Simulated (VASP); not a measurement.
# H₅O₂, free-energy profile by umbrella sampling: which settings are enough?

H₅O₂, molecule in box, 7 atoms in the cell. PBE, umbrella sampling on a machine-learned force field; PAW potentials O, H (PBE set). VASP 6.6.1.

Wanted: highest less lowest point of the profile within 0.02 eV.

Temperature (K): 300; Force field (from an earlier run): trained on the fly.

Highest less lowest point of the profile: along H3 from O1 to O2 (difference of the two bonds).

The series start from Relative spring stiffness: 3; Windows: 19; Time per window (ps): 10. Each series keeps the choices made before it, and each single choice may use up half of a tolerance. Times cover all steps of a run.

## Relative spring stiffness

| Relative spring stiffness | Highest less lowest point of the profile (eV) | Time (s) |
|---|---|---|
| 1 | 0.164 | 262 |
| 3 | 0.164 | 243 |
| 8 (reference) | 0.167 | 238 |

Chosen: 1, the loosest value from which every tighter one stays within half of the tolerance.

## Windows

| Windows | Highest less lowest point of the profile (eV) | Time (s) |
|---|---|---|
| 7 | 0.170 | 82 |
| 13 | 0.166 | 163 |
| 19 | 0.164 | 262 |
| 25 (reference) | 0.160 | 329 |

Chosen: 13.

## Time per window (ps)

| Time per window (ps) | Highest less lowest point of the profile (eV) | Time (s) |
|---|---|---|
| 1 | 0.183 | 54 |
| 3 | 0.187 | 65 |
| 10 | 0.166 | 163 |
| 30 (reference) | 0.165 | 580 |

Chosen: 10.

## All choices together

| Input | Highest less lowest point of the profile (eV) | Time (s) |
|---|---|---|
| five windows (naive) | 0.171 | 58 |
| chosen settings | 0.166 | 163 |
| reference settings throughout | 0.162 | 1044 |

The tolerance is met.

## The input

INCAR.step1:
```
SYSTEM = H5O2
  PREC = Normal
  ENCUT = 400
  ISYM = 0
  ISMEAR = 0
  SIGMA = 0.05
  LWAVE = .False.
  LCHARG = .False.
  ML_LMLFF = .True.
  ML_MODE = run
  NWRITE = 0
  IBRION = 0
  ISIF = 2
  TEBEG = 300
  POTIM = 0.5
  RANDOM_SEED = 347007 0 0
  MDALGO = 1
  ANDERSEN_PROB = 0.01
  SPRING_K = 3.1
  SPRING_R0 = -0.50974
  NSW = 20000
  ML_OUTBLOCK = 10
```

INCAR.step2, as INCAR.step1 but for:
```
- RANDOM_SEED = 347007 0 0
- SPRING_R0 = -0.50974
+ RANDOM_SEED = 540446 0 0
+ SPRING_R0 = -0.42474
```

INCAR.step3 to INCAR.step13 change the same tags again: RANDOM_SEED = 434800 0 0, 848353 0 0, 580886 0 0, 172299 0 0, 419945 0 0, 925504 0 0, 500213 0 0, 136225 0 0, 783482 0 0, 18982 0 0, 185024 0 0; SPRING_R0 = -0.33974, -0.25474, -0.16974, -0.08474, 0.00026, 0.08526, 0.17026, 0.25526, 0.34026, 0.42526, 0.51026.

KPOINTS:
```
k-points
0
Gamma
  1 1 1
```

ICONST:
```
R 3 1 0
R 3 2 0
S 1.0 -1.0 8
S 1.0 -1.0 7
```

POSCAR.step1:
```
H5O2
   1.00000000000000
     9.5000000000000000    0.0000000000000000    0.0000000000000000
     0.0000000000000000    8.5000000000000000    0.0000000000000000
     0.0000000000000000    0.0000000000000000    8.5000000000000000
  O               H
     2     5
Direct
  0.3765218844    0.5610195619    0.5351275936
  0.6231864219    0.4361184165    0.4584178795
  0.4709766842    0.4911151214    0.5164177760
  0.3771900430    0.6117784096    0.6299258440
  0.2992756908    0.4823857556    0.5429804516
  0.6467536791    0.5049796919    0.3683181544
  0.6836289021    0.4555334372    0.5456301654
```

POSCAR.step2:
```
H5O2
   1.00000000000000
     9.5000000000000000    0.0000000000000000    0.0000000000000000
     0.0000000000000000    8.5000000000000000    0.0000000000000000
     0.0000000000000000    0.0000000000000000    8.5000000000000000
  O               H
     2     5
Direct
  0.3746700700    0.5281609500    0.5254636400
  0.6252846900    0.4718854300    0.4748361600
  0.4840954200    0.5227525400    0.5223200400
  0.3329416300    0.6290616700    0.5380763900
  0.3402067800    0.4552196200    0.6000646700
  0.6475324400    0.5232124200    0.3730914000
  0.6691055900    0.3690117300    0.4616506700
```

POSCAR.step3:
```
H5O2
   1.00000000000000
     9.5000000000000000    0.0000000000000000    0.0000000000000000
     0.0000000000000000    8.5000000000000000    0.0000000000000000
     0.0000000000000000    0.0000000000000000    8.5000000000000000
  O               H
     2     5
Direct
  0.3761085400    0.5408900400    0.5100463800
  0.6211617600    0.4573727800    0.4890435600
  0.4855334800    0.5177931700    0.5095352000
  0.3512896600    0.6327056300    0.4446805300
  0.3592755200    0.5714064300    0.6177278400
  0.6649141700    0.3773071300    0.5565208400
  0.6558203500    0.4285825600    0.3860964500
```

POSCAR.step4:
```
H5O2
   1.00000000000000
     9.5000000000000000    0.0000000000000000    0.0000000000000000
     0.0000000000000000    8.5000000000000000    0.0000000000000000
     0.0000000000000000    0.0000000000000000    8.5000000000000000
  O               H
     2     5
Direct
  0.3908128700    0.5668884200    0.4635067900
  0.6108771000    0.4405260900    0.5371795200
  0.4862656200    0.5082916200    0.5042281200
  0.3522684100    0.5262241100    0.3684963700
  0.3074550700    0.5633695400    0.5225566200
  0.6260306700    0.3832209000    0.6385132400
  0.6740986100    0.4002617600    0.4552246600
```

POSCAR.step5:
```
H5O2
   1.00000000000000
     9.5000000000000000    0.0000000000000000    0.0000000000000000
     0.0000000000000000    8.5000000000000000    0.0000000000000000
     0.0000000000000000    0.0000000000000000    8.5000000000000000
  O               H
     2     5
Direct
  0.3869876700    0.5617016000    0.4779051400
  0.6131566600    0.4404897800    0.5214628400
  0.4917034600    0.5065836600    0.5040356900
  0.3925533200    0.6234021300    0.3803074900
  0.2972604800    0.5106483400    0.4965798600
  0.6696334200    0.4969460500    0.5987887300
  0.6196978800    0.3273578200    0.5304005200
```

POSCAR.step6:
```
H5O2
   1.00000000000000
     9.5000000000000000    0.0000000000000000    0.0000000000000000
     0.0000000000000000    8.5000000000000000    0.0000000000000000
     0.0000000000000000    0.0000000000000000    8.5000000000000000
  O               H
     2     5
Direct
  0.3790593700    0.5470365700    0.5261793400
  0.6169256500    0.4547798100    0.4648174200
  0.4980472100    0.5017694300    0.5182197600
  0.3893441900    0.6559112200    0.5689855400
  0.3185860100    0.5033541200    0.6130211700
  0.7048658000    0.4627013400    0.5256564100
  0.6265544800    0.3472018900    0.4181689100
```

POSCAR.step7:
```
H5O2
   1.00000000000000
     9.5000000000000000    0.0000000000000000    0.0000000000000000
     0.0000000000000000    8.5000000000000000    0.0000000000000000
     0.0000000000000000    0.0000000000000000    8.5000000000000000
  O               H
     2     5
Direct
  0.3895699200    0.5512077200    0.5253380800
  0.6087594500    0.4471753300    0.4695512200
  0.5024174500    0.5082802100    0.4964664300
  0.3267224700    0.6076834300    0.4484335700
  0.3751945400    0.6011468100    0.6273948100
  0.6920739800    0.4836718100    0.5234154100
  0.6034794800    0.3250889500    0.4860610700
```

POSCAR.step8:
```
H5O2
   1.00000000000000
     9.5000000000000000    0.0000000000000000    0.0000000000000000
     0.0000000000000000    8.5000000000000000    0.0000000000000000
     0.0000000000000000    0.0000000000000000    8.5000000000000000
  O               H
     2     5
Direct
  0.3802355400    0.5616939200    0.4888529200
  0.6223163500    0.4452807500    0.5067582800
  0.5070013000    0.5052092300    0.4947426700
  0.3142580000    0.5305007700    0.4050983500
  0.3319720600    0.5491819600    0.5896016500
  0.6712532600    0.4623748300    0.6105952700
  0.6078429300    0.3411385100    0.4701828700
```

POSCAR.step9:
```
H5O2
   1.00000000000000
     9.5000000000000000    0.0000000000000000    0.0000000000000000
     0.0000000000000000    8.5000000000000000    0.0000000000000000
     0.0000000000000000    0.0000000000000000    8.5000000000000000
  O               H
     2     5
Direct
  0.3806196800    0.5334308100    0.4722348900
  0.6173617400    0.4626689400    0.5217541700
  0.5095171300    0.5118485700    0.5106470100
  0.3278342700    0.6370591100    0.4713767500
  0.3243307400    0.4606457500    0.5258911200
  0.6899991100    0.5243580400    0.4601113900
  0.6537740600    0.4284925900    0.6281487600
```

POSCAR.step10:
```
H5O2
   1.00000000000000
     9.5000000000000000    0.0000000000000000    0.0000000000000000
     0.0000000000000000    8.5000000000000000    0.0000000000000000
     0.0000000000000000    0.0000000000000000    8.5000000000000000
  O               H
     2     5
Direct
  0.4051825900    0.5680665300    0.4302188000
  0.5996556100    0.4337228300    0.5680963300
  0.5178495600    0.5000849200    0.5028307100
  0.3124920900    0.5593081400    0.4805267700
  0.3989751300    0.6694208700    0.3728721000
  0.5566582500    0.4061050500    0.6657769800
  0.6097715900    0.3364512600    0.5049513100
```

POSCAR.step11:
```
H5O2
   1.00000000000000
     9.5000000000000000    0.0000000000000000    0.0000000000000000
     0.0000000000000000    8.5000000000000000    0.0000000000000000
     0.0000000000000000    0.0000000000000000    8.5000000000000000
  O               H
     2     5
Direct
  0.4312998700    0.5780170600    0.3977788100
  0.5693880200    0.4166677000    0.5990393900
  0.5183862100    0.4958905400    0.5117744700
  0.3778820300    0.6700582900    0.4237294000
  0.4725897200    0.6086344800    0.3017358900
  0.5955191900    0.4728021300    0.6962997200
  0.4977744000    0.3376585600    0.6173692700
```

POSCAR.step12:
```
H5O2
   1.00000000000000
     9.5000000000000000    0.0000000000000000    0.0000000000000000
     0.0000000000000000    8.5000000000000000    0.0000000000000000
     0.0000000000000000    0.0000000000000000    8.5000000000000000
  O               H
     2     5
Direct
  0.4152640400    0.5956461200    0.4397902000
  0.5813871100    0.4011057100    0.5585963200
  0.5129962200    0.4712516700    0.4916365700
  0.4515383700    0.6995364600    0.4523929100
  0.3530997200    0.5889065200    0.3466562100
  0.6665426800    0.4470281700    0.5843569800
  0.5425624800    0.3452478500    0.6507730600
```

POSCAR.step13:
```
H5O2
   1.00000000000000
     9.5000000000000000    0.0000000000000000    0.0000000000000000
     0.0000000000000000    8.5000000000000000    0.0000000000000000
     0.0000000000000000    0.0000000000000000    8.5000000000000000
  O               H
     2     5
Direct
  0.3993767100    0.5597126000    0.4088027700
  0.5985942500    0.4401740700    0.5896337800
  0.5277676600    0.4922927500    0.5063633200
  0.3172421100    0.5995154700    0.4611511700
  0.4213591000    0.6267896500    0.3174507800
  0.6814047800    0.3844802100    0.5485380900
  0.5578489400    0.3987353300    0.6915118400
```

Commands (each step's output is kept before the next begins):
```
cat potpaw_PBE.64/O/POTCAR potpaw_PBE.64/H/POTCAR > POTCAR
cp ../ML_FF ML_FF
# POSCAR: frame 0 of ../XDATCAR.path
cp INCAR.step1 INCAR
cp POSCAR.step1 POSCAR
mpirun -np 4 vasp_gam > vasp.out
# POSCAR: frame 30 of ../XDATCAR.path
cp INCAR.step2 INCAR
cp POSCAR.step2 POSCAR
mpirun -np 4 vasp_gam > vasp.out
# POSCAR: frame 60 of ../XDATCAR.path
cp INCAR.step3 INCAR
cp POSCAR.step3 POSCAR
mpirun -np 4 vasp_gam > vasp.out
# POSCAR: frame 90 of ../XDATCAR.path
cp INCAR.step4 INCAR
cp POSCAR.step4 POSCAR
mpirun -np 4 vasp_gam > vasp.out
# POSCAR: frame 120 of ../XDATCAR.path
cp INCAR.step5 INCAR
cp POSCAR.step5 POSCAR
mpirun -np 4 vasp_gam > vasp.out
# POSCAR: frame 150 of ../XDATCAR.path
cp INCAR.step6 INCAR
cp POSCAR.step6 POSCAR
mpirun -np 4 vasp_gam > vasp.out
# POSCAR: frame 180 of ../XDATCAR.path
cp INCAR.step7 INCAR
cp POSCAR.step7 POSCAR
mpirun -np 4 vasp_gam > vasp.out
# POSCAR: frame 210 of ../XDATCAR.path
cp INCAR.step8 INCAR
cp POSCAR.step8 POSCAR
mpirun -np 4 vasp_gam > vasp.out
# POSCAR: frame 240 of ../XDATCAR.path
cp INCAR.step9 INCAR
cp POSCAR.step9 POSCAR
mpirun -np 4 vasp_gam > vasp.out
# POSCAR: frame 270 of ../XDATCAR.path
cp INCAR.step10 INCAR
cp POSCAR.step10 POSCAR
mpirun -np 4 vasp_gam > vasp.out
# POSCAR: frame 300 of ../XDATCAR.path
cp INCAR.step11 INCAR
cp POSCAR.step11 POSCAR
mpirun -np 4 vasp_gam > vasp.out
# POSCAR: frame 330 of ../XDATCAR.path
cp INCAR.step12 INCAR
cp POSCAR.step12 POSCAR
mpirun -np 4 vasp_gam > vasp.out
# POSCAR: frame 360 of ../XDATCAR.path
cp INCAR.step13 INCAR
cp POSCAR.step13 POSCAR
mpirun -np 4 vasp_gam > vasp.out
```

The naive input happens to agree within the tolerance here, in 58 s.

Limits: ML_FF is the force field of an earlier training run on this subject; XDATCAR.path is a slow pass along the coordinate on that force field; the nuclei move classically; forces come from a force field fitted to DFT on this subject alone; the cell's charge of +1 is balanced by a uniform background.

The chosen input took VASP 6.6.1 163 s on 4 cores (AMD EPYC 7R13 (Zen 3)), a shared host.
